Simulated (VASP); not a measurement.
# WS2: single point with r2SCAN

The system is WS2, a slab with vacuum.

```
S W
1.0
     3.18101    0.00000    0.00000
    -1.59051    2.75484    0.00000
     0.00000    0.00000   25.08475
S W
2 1
Cartesian
  1.5905 0.9183 14.6136
  1.5905 0.9183 17.7697
  -1.5905 2.7548 16.2160
```

The cell was built by a generator and needn't be a form met in nature.

```yaml
Program: VASP 6.6.1
Task: single point
Functional: r2SCAN
Potentials_or_basis: VASP PAW PBE potentials, release 64 (S, W_sv)
Cutoff: 520 eV
k_mesh: 12 × 12 × 1
Occupations: gaussian, width 0.04 eV
Spin: no spin polarisation
```

* Largest force: 0.784 eV/Å
* Band gap on the k mesh: 1.97 eV, direct

Forces on the atoms (eV/Å):
```
S    0.000  0.000  0.746
S    0.000  0.000  0.037
W    0.000  0.000 -0.784
```

Levels at points of the mesh, in eV from the valence-band top:
```csv
k point,band 9,band 10,band 11,band 12,band 13,band 14,band 15,band 16,band 17,band 18
"(0.00, 0.00, 0.00)",-2.96,-2.28,-1.68,-1.68,-0.06,3.02,3.02,3.22,3.22,5.59
"(0.50, 0.00, 0.00)",-4.60,-3.55,-2.31,-1.36,-0.98,3.02,3.46,4.36,4.92,5.54
```

Wall time 6.7 min on 1 thread of AMD EPYC 7R13 Processor (Zen 3), with other jobs on the host, peak memory 0.36 GiB.

Caveat: the PAW data sets were made with another functional, which shifts forces and pressure a little; spin-orbit coupling is left out, which moves the levels of the heavy elements. r2SCAN opens gaps a little over a GGA but as a rule still falls short of measured ones.
